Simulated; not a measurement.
Computed with DFT PBE, scalar-relativistic, plane waves, PAW. Cutoff 420 eV, Γ-centred 10×10×8 mesh (8-atom cell), Gaussian smearing of 0.10 eV, collinear spin.

Formation energies are uncorrected and refer to the elements' standard structures at the same level.

Question: Suggest a trial structure for a tetragonal metal with formula CoSi4Ru3, with a formation energy near −0.52 eV/atom and a density near 7.99 g/cm³, in a cell of 8 atoms.

Answer: CoSi4Ru3, space group P4/mmm (No. 123). Around Co lie 8 Si at 2.51 Å and 6 Ru at 2.90–2.92 Å; Si is surrounded by 2 Co at 2.51 Å, 6 Ru at 2.51–2.54 Å and 6 Si at 2.85–2.95 Å; Ru on its first site has 8 Si at 2.54 Å and 6 Ru at 2.90–2.92 Å; Ru on its second site is surrounded by 8 Si at 2.54 Å, 2 Co at 2.90 Å and 4 Ru at 2.92 Å; 1 more site not described.

Space group P4/mmm (No. 123). a = 4.125 Å, b = 4.125 Å, c = 5.798 Å, α = 90.00°, β = 90.00°, γ = 90.00°
| atom | site | symmetry | x | y | z |
| --- | --- | --- | --- | --- | --- |
| Co | 1d | 4/mmm | 0.5000 | 0.5000 | 0.5000 |
| Si | 4i | 2mm. | 0.0000 | 0.5000 | 0.2546 |
| Ru | 1a | 4/mmm | 0.0000 | 0.0000 | 0.0000 |
| Ru | 1c | 4/mmm | 0.5000 | 0.5000 | 0.0000 |
| Ru | 1b | 4/mmm | 0.0000 | 0.0000 | 0.5000 |

* Volume per atom: 12.33 Å³
* Density: 7.99 g/cm³
* Energy over the elements: −0.52 eV/atom
* Gap on the 10×10×8 mesh of the 8-atom cell: 0 eV (a metal)
* Net moment per atom: 0.10 μB
* Moment by site: Co 0.7; Ru 0.2 μB

The cell was found from a structure generator's guess, not taken from experiment. Other answers may fit too; this one was computed.

Another magnetic order may lie lower. Symmetry constrained the relaxation, so the result can be a saddle point. Another cell of CoSi4Ru3 relaxed alike, in P4/mmm, lies 14 meV/atom lower, so this cell isn't the stable form at this level. Site moments count only spheres around the atoms; the net moment includes the space between them.

Wall-clock times with 8 atoms in the input, where recorded: PBE single point, 21 s; PBE cell relaxation (3 runs), 83 s to 5.7 min each. They ran on one thread of AMD EPYC 7R43 (Zen 3). Launch command: `dft run input.yaml --threads 1 --pin off --max-ram 2560MiB --backend cpu --events-out ev --progress --plain --runs-dir out`. The times give a sense of scale, and aren't a controlled comparison. The hosts were shared, so the times are rough. The program was a development build.
